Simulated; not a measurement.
## From formation energies to a reaction energy: Cd3TeSe2

These are results of DFT PBE, scalar-relativistic, plane waves, PAW, not measurements. All cells share a 420 eV cutoff and Γ-centred k meshes spaced at most about 0.3 Å⁻¹ (2π included). No spin polarisation.

Energies over the elements count from the elements' standard structures at the same level, with no fitted energy shifts.

All energies are static (0 K, no zero-point motion). Spin–orbit coupling, which can matter for Te, is left out. The reference forms of Se and Te are held partly by dispersion forces, which this level lacks.

A trial structure of Cd3TeSe2 (reached from: Te and Se ordered on zinc blende sites; relaxed: space group P3m1 (No. 156), a = 4.482 Å, c = 10.980 Å) has a formation energy of -0.561 eV/atom. At its composition the lowest mixture among the elements and 8 reference phases computed alike (others may be missing) consists of these:

| phase | source | ΔE_f (eV/atom) |
| --- | --- | --- |
| CdSe (F-43m) | Materials Project | -0.633 |
| CdTe (F-43m) | COD | -0.464 |

Question: Write the balanced decomposition and find its energy per atom, per formula unit and per mole of formula units.

Answer: Balancing Cd, Te and Se gives Cd3TeSe2 → 2 CdSe + CdTe. The left side holds 6 atoms, and the products take 4/6 (CdSe) and 2/6 (CdTe) of them. The mixture therefore lies at 4/6 × (-0.633) + 2/6 × (-0.464) = -0.577 eV/atom. The reaction energy is -0.577 − (-0.561) = -0.016 eV/atom. Times 6 atoms that is -0.096 eV per Cd3TeSe2, and times 96.485 it is -9 kJ per mole of Cd3TeSe2. Decomposition is downhill, so the trial structure is unstable against this mixture. A margin this small is within the errors of the functional.
